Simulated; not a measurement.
**5 guesses for HoAl3Br and where they end**

The calculation used DFT PBE, scalar-relativistic, plane waves, PAW, and for the lanthanide a 4f-in-core norm-conserving potential. All cells share a 690 eV cutoff and Γ-centred k meshes spaced at most about 0.3 Å⁻¹ (about 0.25 or finer for metals, 2π included). No spin polarisation in the final relaxations.

Each guess was relaxed in cell and atoms at zero pressure, within the symmetry of its start. All energies are static (0 K, no zero-point motion). Coordination counts Al or Ho atoms around Br (for each partner element, those within 1.25 times its shortest distance or 1.15 times the sum of covalent radii, where it is the nearest in units of that sum or under 1.3; a plus sign parts groups by distance over the sum of covalent radii; the shortest distance is added where it exceeds 1.18 times the sum of covalent radii).

```csv
guess,made from,start group,V start (Å³/atom),end group,V end (Å³/atom),coordination at the end,gap on mesh (eV),E over the lowest end (meV/atom)
1,KNbO3 type,P4mm,17.6,P4mm,23.3,Br 4,0,0
2,EuNbO3 type,Pm-3m,18.7,Pm-3m,38.9,Br 8 from 5.0 Å,0,1248
3,random cell,R-3m,20.2,R-3m,30.7,Br 6 from 3.0 Å,0,427
4,NaIO3 type,Cmmm,17.1,?,?,?,?,?
5,LaRh3C type,Pm-3m,19.5,Pm-3m (antiperovskite),26.2,Br 6,0,802
```

Guess 4 as it starts:

```yaml
crystal:
  lattice:
    - [3.01704, -3.34235, 0.00000]
    - [3.01704, 3.34235, 0.00000]
    - [0.00000, 0.00000, 4.25009]
  atoms:
    - { symbol: Ho, position: [0.00000, 0.00000, 0.00000] }
    - { symbol: Al, position: [0.00000, 0.00000, 0.50000] }
    - { symbol: Al, position: [0.00000, 0.50000, 0.00000] }
    - { symbol: Al, position: [0.50000, 0.00000, 0.00000] }
    - { symbol: Br, position: [0.50000, 0.50000, 0.50000] }
```

Question: Fill in the missing row: what does this guess relax into, and where does it rank?

Answer: It ends in space group Cmmm (No. 65), with a = 5.234 Å, b = 11.025 Å, c = 5.882 Å, 33.9 Å³/atom and no gap. It lies 0.76 eV/atom over the lowest end, above guess 3 and below guess 5. Counting Al or Ho atoms around Br, this end has Br 2+4 and the lowest (guess 1) has Br 4.

```cif
data_structure
_symmetry_space_group_name_H-M 'Cmmm'
_symmetry_Int_Tables_number 65
_cell_length_a 5.2339
_cell_length_b 11.0252
_cell_length_c 5.8817
_cell_angle_alpha 90.000
_cell_angle_beta 90.000
_cell_angle_gamma 90.000
_cell_volume 339.40
loop_
_atom_site_label
_atom_site_type_symbol
_atom_site_symmetry_multiplicity
_atom_site_Wyckoff_symbol
_atom_site_fract_x
_atom_site_fract_y
_atom_site_fract_z
_atom_site_occupancy
Ho1 Ho 2 a 0.00000 0.00000 0.00000 1
Al1 Al 2 d 0.00000 0.00000 0.50000 1
Al2 Al 4 e 0.75000 0.75000 0.00000 1
Br1 Br 2 c 0.50000 0.00000 0.50000 1
```

Energies over the elements count from the elements' standard structures at the same level, with no fitted energy shifts. The references include crystalline Br.

Question: Is the lowest end bound against the elements?

Answer: Yes: its formation energy is −0.28 eV/atom. It lies below the elements, which doesn't yet make it stable against other compounds or structures.

A magnetic state wasn't ruled out in cells without spin, among them P4mm, Cmmm, Pm-3m at 38.9 Å³/atom. The reference form of Br is held partly by dispersion forces, which this level lacks. Cells relaxed within their symmetry can be saddle points. A lower structure may well exist outside this small set. Some candidate types were left out of the draw beforehand, so a known form may be missing.

The lanthanide is trivalent by construction, without f bands, f moments or other valences. The reference runs of the other elements, and any phases without the lanthanide, used 420 eV, which shifts energies against them by under 10 meV/atom. The lanthanide's reference is the lowest of its hcp, dhcp and fcc cells.

Time and hardware: 5 of the runs behind this (PBE cell relaxation; inputs of 5 atoms) needed 83 s to 6.5 min of wall time each (median 4.5 min), on one thread of Intel Xeon at 2.5 GHz (Skylake/Cascade Lake). Launch command: `dft run input.yaml --threads 1 --pin off --max-ram 2560MiB --backend cpu --events-out ev --progress --plain --runs-dir out`. The hosts were shared with other jobs. The program was a development build.
